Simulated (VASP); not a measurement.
# InAs (F-43m) in VASP: a series of runs

Runs on InAs. Level: LDA. Tasks: relaxation of cell and atoms.

All numbers are computed with VASP 6.6.1; they aren't measurements. Logs are shortened: lines on timing, memory, paths and dates and some standing lists are left out, and cuts for length are marked.

## Step 1: The structure

It takes space group F-43m (No. 216, cubic). Conventional cell: a = 6.036 Å, b = 6.036 Å, c = 6.036 Å, α = 90.00°, β = 90.00°, γ = 90.00°. In (site symmetry -43m) has 4 As at 2.61 Å as nearest neighbours. Around As (site symmetry -43m) lie 4 In at 2.61 Å.

The cell was built by a generator and needn't be a form met in nature.

## Step 2: Relaxation of cell and atoms, LDA

INCAR reads:

```
  ALGO = Normal
  EDIFF = 1E-6
  EDIFFG = -0.01
  ENCUT = 600
  GGA = CA
  IBRION = 2
  ISIF = 3
  ISMEAR = 0
  LASPH = True
  LCHARG = False
  LREAL = False
  LWAVE = False
  NELM = 80
  NSW = 90
  PREC = Accurate
  SIGMA = 0.03
```

KPOINTS reads:

```
k-points
0
Gamma
  10 10 10
```

POSCAR reads:

```
InAs
1.0
    0.0000000000      3.0180000000      3.0180000000
    3.0180000000      0.0000000000      3.0180000000
    3.0180000000      3.0180000000      0.0000000000
In As
1 1
Direct
    0.0000000000      0.0000000000      0.0000000000
    0.2500000000      0.2500000000      0.2500000000
```

Potentials or basis: VASP PAW LDA potentials, release 64 (In_d, As).

Launch:

```
$ cat potpaw_LDA.64/In_d/POTCAR potpaw_LDA.64/As/POTCAR > POTCAR
$ mpirun -np 1 vasp_std > vasp.out
```

OUTCAR:

```text
EDIFF = 1E-6
   EDIFFG = -0.01
   ENCUT = 600
   GGA = CA
   IBRION = 2
   ISIF = 3
   ISMEAR = 0
   LASPH = True
   LREAL = False
   NELM = 80
   NSW = 90
   PREC = Accurate

 ion  position               nearest neighbor table
   1  0.000  0.000  0.000-   2 2.61   2 2.61   2 2.61   2 2.61
   2  0.250  0.250  0.250-   1 2.61   1 2.61   1 2.61   1 2.61

  LATTYP: Found a face centered cubic cell.
 ALAT       =     6.0360000000

  Lattice vectors:

 A1 = (   0.0000000000,   3.0180000000,   3.0180000000)
 A2 = (   3.0180000000,   0.0000000000,   3.0180000000)
 A3 = (   3.0180000000,   3.0180000000,   0.0000000000)

Analysis of symmetry for initial positions (statically):
=====================================================================
 Subroutine PRICEL returns:
 Original cell was already a primitive cell.

 Routine SETGRP: Setting up the symmetry group for a
 face centered cubic supercell.

 Subroutine GETGRP returns: Found 24 space group operations
 (whereof 24 operations were pure point group operations)
 out of a pool of 48 trial point group operations.

The static configuration has the point symmetry T_d .

Analysis of symmetry for dynamics (positions and initial velocities):
=====================================================================
 Subroutine PRICEL returns:
 Original cell was already a primitive cell.

 Routine SETGRP: Setting up the symmetry group for a
 face centered cubic supercell.

 Subroutine GETGRP returns: Found 24 space group operations
 (whereof 24 operations were pure point group operations)
 out of a pool of 48 trial point group operations.

The dynamic configuration has the point symmetry T_d .

 Subroutine INISYM returns: Found 24 space group operations
 (whereof 24 operations are pure point group operations),
 and found     1 'primitive' translations

----------------------------------------------------------------------------------------

                                     Primitive cell

  volume of cell :      54.9778

  direct lattice vectors                    reciprocal lattice vectors
     0.000000000  3.018000000  3.018000000    -0.165672631  0.165672631  0.165672631
     3.018000000  0.000000000  3.018000000     0.165672631 -0.165672631  0.165672631
     3.018000000  3.018000000  0.000000000     0.165672631  0.165672631 -0.165672631

  length of vectors
     4.268096531  4.268096531  4.268096531     0.286953414  0.286953414  0.286953414

  position of ions in fractional coordinates (direct lattice)
     0.000000000  0.000000000  0.000000000
     0.250000000  0.250000000  0.250000000

  ion indices of the primitive-cell ions
   primitive index   ion index
                 1           1
                 2           2

----------------------------------------------------------------------------------------

 KPOINTS: k-points

Automatic generation of k-mesh.
 Grid dimensions read from file:
 generate k-points for:   10   10   10

 Generating k-lattice:

  Cartesian coordinates                     Fractional coordinates (reciprocal lattice)
    -0.016567263  0.016567263  0.016567263     0.100000000  0.000000000  0.000000000
     0.016567263 -0.016567263  0.016567263     0.000000000  0.100000000  0.000000000
     0.016567263  0.016567263 -0.016567263     0.000000000  0.000000000  0.100000000

  Length of vectors
     0.028695341  0.028695341  0.028695341

  Shift w.r.t. Gamma in fractional coordinates (k-lattice)
     0.000000000  0.000000000  0.000000000

 Subroutine IBZKPT returns following result:
 ===========================================

 Found     47 irreducible k-points:

 Following reciprocal coordinates:
            Coordinates               Weight
  0.000000  0.000000  0.000000      1.000000
  0.100000  0.000000  0.000000      8.000000
  0.200000  0.000000  0.000000      8.000000
  0.300000  0.000000  0.000000      8.000000
  0.400000  0.000000  0.000000      8.000000
  0.500000  0.000000  0.000000      4.000000
[... 16 lines left out ...]
  0.300000  0.300000  0.000000      6.000000
  0.400000  0.300000  0.000000     24.000000
 [... further k-points ...]
   k-points           NKPTS =     47   k-points in BZ     NKDIM =     47   number of bands    NBANDS=     13
   number of dos      NEDOS =    301   number of ions     NIONS =      2
   total plane-waves  NPLWV =  46656
   dimension x,y,z NGX =    36 NGY =   36 NGZ =   36
   dimension x,y,z NGXF=    72 NGYF=   72 NGZF=   72
   ions per type =               1   1
   NGX,Y,Z   is equivalent  to a cutoff of  14.02, 14.02, 14.02 a.u.
   NGXF,Y,Z  is equivalent  to a cutoff of  28.04, 28.04, 28.04 a.u.
 SYSTEM =  unknown system
   PREC   = accura    normal or accurate (medium, high low for compatibility)
   ISTART =      0    job   : 0-new  1-cont  2-samecut
   ICHARG =      2    charge: 1-file 2-atom 10-const
   ISPIN  =      1    spin polarized calculation?
   LNONCOLLINEAR =      F non collinear calculations
   LSORBIT =      F    spin-orbit coupling
   LASPH  =      T    aspherical Exc in radial PAW
   ENCUT  =  600.0 eV  44.10 Ry    6.64 a.u.   8.52  8.52  8.52*2*pi/ulx,y,z
   NELM   =     80;   NELMIN=  2; NELMDL= -5     # of ELM steps
   EDIFF  = 0.1E-05   stopping-criterion for ELM
   LREAL  =      F    real-space projection
   EDIFFG = -.1E-01   stopping-criterion for IOM
   NSW    =     90    number of steps for IOM
   IBRION =      2    ionic relax: 0-MD 1-quasi-New 2-CG
   NFREE  =      1    steps in history (QN), initial steepest desc. (CG)
   ISIF   =      3    stress and relaxation
   ISYM   =      2    0-nonsym 1-usesym 2-fastsym
   POTIM  = 0.5000    time-step for ionic-motion
   TEBEG  =    0.0;   TEEND  =   0.0 temperature during run
   PSTRESS=    0.0 pullay stress
   NELECT =      18.0000    total number of electrons
   NUPDOWN=      -1.0000    fix difference up-down
   EMIN   =  10.00;   EMAX   =-10.00  energy-range for DOS
   EFERMI =   0.00;   METHOD = LEGACY
   ISMEAR =     0;   SIGMA  =   0.03  broadening in eV -4-tet -1-fermi 0-gaus
   EFERMI_NEDOS =   21; number of points for ismear=-14 and -15
   IALGO  =     38    algorithm
   IMIX   =      4    mixing-type and parameters
     AMIX     =   0.40;   BMIX     =  1.00
     AMIX_MAG =   1.60;   BMIX_MAG =  1.00
  volume/ion in A,a.u.               =      27.49       185.50
  Fermi-wavevector in a.u.,A,eV,Ry     =   1.128331  2.132236 17.321990  1.273130
  Thomas-Fermi vector in A             =   2.265020
   LORBIT       =      0    0 simple, 1 ext, 2 COOP (PROOUT), +10 PAW based schemes
   GGA     = CA    functional components
   LHFCALC =     F    Hartree Fock is set to
   AEXX    =    0.0000 exact exchange contribution
   IVDW    =     0    specifies the selected vdW correction
   LEPSILON=     F    determine dielectric tensor
   LRPA    =     F    only Hartree local field effects (RPA)
 conjugate gradient relaxation of ions
 non-spin polarized calculation
 Gauss-broadening in eV      SIGMA  =   0.03
  energy-cutoff  :      600.00
  volume of cell :       54.98
 maximum number of plane-waves:      1854
 NGX is ok and might be reduce to    36
   NGX = 17   NGY = 17   NGZ = 17

--------------------------------------- Ionic step        1  -------------------------------------------

 number of electron      18.0000003 magnetization

 Free energy of the ion-electron system (eV)
  ---------------------------------------------------
  ext. energy  EPLUGINS =         0.00000000
  ---------------------------------------------------
  free energy    TOTEN  =        -9.02904070 eV

  energy without entropy =       -9.02899442  energy(sigma->0) =       -9.02901756

------------------------ aborting loop because EDIFF is reached ----------------------------------------

  FORCE on cell =-STRESS in cart. coord.  units (eV):
  Direction    XX          YY          ZZ          XY          YZ          ZX
  --------------------------------------------------------------------------------------
  -------------------------------------------------------------------------------------
  Total       -0.0425865     -0.0425865     -0.0425865      0.0000000      0.0000000      0.0000000
  in kB       -1.2410645     -1.2410645     -1.2410645      0.0000000      0.0000000      0.0000000
  external PRESSURE =      -1.2410645 kB  Pullay stress =       0.0000000 kB

 VOLUME and BASIS-vectors are now :
 -----------------------------------------------------------------------------
  energy-cutoff  :      600.00
  volume of cell :       54.98
      direct lattice vectors                 reciprocal lattice vectors
     0.000000000  3.018000000  3.018000000    -0.165672631  0.165672631  0.165672631
     3.018000000  0.000000000  3.018000000     0.165672631 -0.165672631  0.165672631
     3.018000000  3.018000000  0.000000000     0.165672631  0.165672631 -0.165672631
[... 37 lines left out ...]
 POSITION                                       TOTAL-FORCE (eV/Angst)
 -----------------------------------------------------------------------------------
      3.01490      3.01490      0.00000         0.000000      0.000000      0.000000
      1.50745      1.50745      1.50745        -0.000000     -0.000000     -0.000000
 -----------------------------------------------------------------------------------
    total drift:                                0.000000      0.000000      0.000000

  FREE ENERGIE OF THE ION-ELECTRON SYSTEM (eV)
  ---------------------------------------------------
  free  energy   TOTEN  =        -9.0290672996 eV

  energy  without entropy=       -9.0290210209  energy(sigma->0) =       -9.02904416

--------------------------------------- Ionic step        3  -------------------------------------------

 number of electron      18.0000003 magnetization

 Free energy of the ion-electron system (eV)
  ---------------------------------------------------
  ext. energy  EPLUGINS =         0.00000000
  ---------------------------------------------------
  free energy    TOTEN  =        -9.02908119 eV

  energy without entropy =       -9.02903491  energy(sigma->0) =       -9.02905805

 E-fermi :   4.4225     XC(G=0):  -9.4441

 val. band max:        4.4133957110   @ k =   0.0000   0.0000   0.0000
 cond. band min:       5.2368365418   @ k =   0.5000   0.0000   0.0000
 fundamental gap:      0.8234408308
 Fermi energy:         4.4225327455

 k-point     1 :       0.0000    0.0000    0.0000
  band No.  band energies     occupation
      1      -9.9607      2.00000
      2      -9.9607      2.00000
      3      -9.9607      2.00000
      4      -9.8290      2.00000
      5      -9.8290      2.00000
      6      -7.5490      2.00000
      7       4.0564      2.00000
      8       4.4134      1.33333
      9       4.4134      1.33333
     10       4.4134      1.33333
     11       8.2397      0.00000
     12       8.2397      0.00000
     13       8.2397      0.00000

 k-point     2 :       0.1000    0.0000    0.0000
  band No.  band energies     occupation
      1      -9.9750      2.00000
      2      -9.9567      2.00000
      3      -9.9567      2.00000
      4      -9.8292      2.00000
      5      -9.8292      2.00000
      6      -7.4426      2.00000
      7       2.8185      2.00000
      8       4.2809      2.00000
      9       4.2809      2.00000
     10       5.2715      0.00000
     11       8.2972      0.00000
[... 339 lines left out ...]
 k-point    24 :       0.4000    0.3000    0.0000
  band No.  band energies     occupation
      1     -10.1179      2.00000
      2      -9.8983      2.00000
      3      -9.8957      2.00000
      4      -9.8573      2.00000
      5      -9.8112      2.00000
      6      -6.0615      2.00000
      7      -0.6575      2.00000
      8       2.1634      2.00000
      9       2.4395      2.00000
     10       6.3265      0.00000
     11       7.1103      0.00000
     12      10.9673      0.00000
     13      11.7408      0.00000

 [... further k-points ...]
[... 5 lines left out ...]
  --------------------------------------------------------------------------------------
  -------------------------------------------------------------------------------------
  Total       -0.0055466     -0.0055466     -0.0055466      0.0000000      0.0000000      0.0000000
  in kB       -0.1619497     -0.1619497     -0.1619497      0.0000000      0.0000000      0.0000000
  external PRESSURE =      -0.1619497 kB  Pullay stress =       0.0000000 kB

 VOLUME and BASIS-vectors are now :
 -----------------------------------------------------------------------------
  energy-cutoff  :      600.00
  volume of cell :       54.87
      direct lattice vectors                 reciprocal lattice vectors
    -0.000000000  3.016078007  3.016078007    -0.165778206  0.165778206  0.165778206
     3.016078007  0.000000000  3.016078007     0.165778206 -0.165778206  0.165778206
     3.016078007  3.016078007  0.000000000     0.165778206  0.165778206 -0.165778206

 POSITION                                       TOTAL-FORCE (eV/Angst)
 -----------------------------------------------------------------------------------
      0.00000      0.00000      0.00000         0.000000      0.000000      0.000000
      1.50804      1.50804      1.50804        -0.000000     -0.000000     -0.000000
 -----------------------------------------------------------------------------------
    total drift:                                0.000000      0.000000      0.000000

  FREE ENERGIE OF THE ION-ELECTRON SYSTEM (eV)
  ---------------------------------------------------
  free  energy   TOTEN  =        -9.0290811897 eV

  energy  without entropy=       -9.0290349110  energy(sigma->0) =       -9.02905805

 reached required accuracy - stopping structural energy minimisation
```

Run time: 35 s. Hardware: 1 thread of Intel Xeon Platinum 8488C (Sapphire Rapids), shared host; peak memory 0.21 GiB.

Results:

* Free energy: -9.0291 eV
* Relaxed volume: 27.44 Å³/atom
* Relaxed cell: a = 4.265 Å, b = 4.265 Å, c = 4.265 Å, α = 60.00°, β = 60.00°, γ = 60.00°
* Space group after relaxing (to 0.05 Å): F-43m (No. 216)
* Energy gained by relaxing: 0.0 meV/atom
* Ionic steps: 3
* Pressure after relaxing: 0.0 GPa
* Band gap on the k mesh: none (metal or under the smearing width)

Final structure:
```xyz
2
Lattice="0.0000 3.0161 3.0161 3.0161 0.0000 3.0161 3.0161 3.0161 0.0000" Properties=species:S:1:pos:R:3 pbc="T T T"
In    0.0000    0.0000    0.0000
As    1.5080    1.5080    1.5080
```

Levels at points of the mesh, in eV from the Fermi level:
```tsv
k point	band 5	band 6	band 7	band 8	band 9	band 10	band 11	band 12	band 13
(0.00, 0.00, 0.00)	-14.25	-11.97	-0.37	-0.01	-0.01	-0.01	3.82	3.82	3.82
(0.50, 0.00, 0.00)	-14.24	-10.47	-5.88	-1.02	-1.02	0.81	4.60	4.60	6.69
(0.50, 0.50, 0.00)	-14.23	-9.91	-5.96	-2.38	-2.38	1.40	1.95	9.04	9.18
```

Caveat: this crystal is a semiconductor, whose small gap the functional closes, so the metal is an error of the method.

## Step 3: Relaxation of cell and atoms, LDA

INCAR: that of step 2 with these lines changed.

```diff
@@ -1,4 +1,4 @@
   ALGO = Normal
-  EDIFF = 1E-6
-  EDIFFG = -0.01
+  EDIFF = 1E-7
+  EDIFFG = -0.005
   ENCUT = 600
```

KPOINTS is that of step 2.

POSCAR reads:

```
InAs                                    
1.0
   -0.0000000000      3.0160780068      3.0160780068
    3.0160780068      0.0000000000      3.0160780068
    3.0160780068      3.0160780068      0.0000000000
  In              As            
     1     1
Direct
     0.0000000000000000    0.0000000000000000    0.0000000000000000
     0.2500000000000000    0.2500000000000000    0.2500000000000000
```

Potentials or basis: VASP PAW LDA potentials, release 64 (In_d, As).

Launch:

```
$ cat potpaw_LDA.64/In_d/POTCAR potpaw_LDA.64/As/POTCAR > POTCAR
$ mpirun -np 1 vasp_std > vasp.out
```

OUTCAR:

```text
EDIFF = 1E-7
   EDIFFG = -0.005
   ENCUT = 600
   GGA = CA
   IBRION = 2
   ISIF = 3
   ISMEAR = 0
   LASPH = True
   LREAL = False
   NELM = 80
   NSW = 90
   PREC = Accurate

 ion  position               nearest neighbor table
   1  0.000  0.000  0.000-   2 2.61   2 2.61   2 2.61   2 2.61
   2  0.250  0.250  0.250-   1 2.61   1 2.61   1 2.61   1 2.61

  LATTYP: Found a face centered cubic cell.
 ALAT       =     6.0321560136

  Lattice vectors:

 A1 = (   0.0000000000,   3.0160780068,   3.0160780068)
 A2 = (   3.0160780068,   0.0000000000,   3.0160780068)
[... 566 lines left out ...]
     11       7.1100      0.00000
     12      10.9670      0.00000
     13      11.7405      0.00000

 [... further k-points ...]
[... 5 lines left out ...]
  --------------------------------------------------------------------------------------
  -------------------------------------------------------------------------------------
  Total       -0.0018716     -0.0018716     -0.0018716     -0.0000000     -0.0000000      0.0000000
  in kB       -0.0546467     -0.0546467     -0.0546467     -0.0000000     -0.0000000      0.0000000
  external PRESSURE =      -0.0546467 kB  Pullay stress =       0.0000000 kB

 VOLUME and BASIS-vectors are now :
 -----------------------------------------------------------------------------
  energy-cutoff  :      600.00
  volume of cell :       54.87
      direct lattice vectors                 reciprocal lattice vectors
     0.000000000  3.016078007  3.016078007    -0.165778206  0.165778206  0.165778206
     3.016078007  0.000000000  3.016078007     0.165778206 -0.165778206  0.165778206
     3.016078007  3.016078007  0.000000000     0.165778206  0.165778206 -0.165778206

 POSITION                                       TOTAL-FORCE (eV/Angst)
 -----------------------------------------------------------------------------------
      0.00000      0.00000      0.00000         0.000000      0.000000     -0.000000
      1.50804      1.50804      1.50804        -0.000000     -0.000000      0.000000
 -----------------------------------------------------------------------------------
    total drift:                                0.000000      0.000000      0.000000

  FREE ENERGIE OF THE ION-ELECTRON SYSTEM (eV)
  ---------------------------------------------------
  free  energy   TOTEN  =        -9.0290702671 eV

  energy  without entropy=       -9.0290239884  energy(sigma->0) =       -9.02904713

 reached required accuracy - stopping structural energy minimisation
```

CONTCAR:

```text
InAs
   1.00000000000000
     0.0000000000000000    3.0160780067999999    3.0160780067999999
     3.0160780067999999    0.0000000000000000    3.0160780067999999
     3.0160780067999999    3.0160780067999999    0.0000000000000000
  In              As
     1     1
Direct
     0.0000000000000000    0.0000000000000000    0.0000000000000000
     0.2500000000000000    0.2500000000000000    0.2500000000000000

  0.00000000E+00  0.00000000E+00  0.00000000E+00
  0.00000000E+00  0.00000000E+00  0.00000000E+00
```

It took 23 s on 1 thread of Intel Xeon Platinum 8488C (Sapphire Rapids), shared host; peak memory 0.19 GiB.

What came out:

| Quantity | Value |
| --- | --- |
| Free energy | -9.0291 eV |
| Pressure after relaxing | 0.0 GPa |
| Band gap on the k mesh | none (metal or under the smearing width) |

Final structure:
```xyz
2
Lattice="0.0000 3.0161 3.0161 3.0161 0.0000 3.0161 3.0161 3.0161 0.0000" Properties=species:S:1:pos:R:3 pbc="T T T"
In    0.0000    0.0000    0.0000
As    1.5080    1.5080    1.5080
```

Levels at points of the mesh, in eV from the Fermi level:
```csv
k point,band 6,band 7,band 8,band 9,band 10,band 11,band 12,band 13
"(0.00, 0.00, 0.00)",-11.97,-0.37,-0.01,-0.01,-0.01,3.82,3.82,3.82
"(0.50, 0.00, 0.00)",-10.47,-5.88,-1.02,-1.02,0.81,4.60,4.60,6.69
"(0.50, 0.50, 0.00)",-9.91,-5.96,-2.38,-2.38,1.40,1.95,9.04,9.18
```

Caveat: the relaxation stopped at its first step, so nothing moved; this crystal is a semiconductor, whose small gap the functional closes, so the metal is an error of the method.
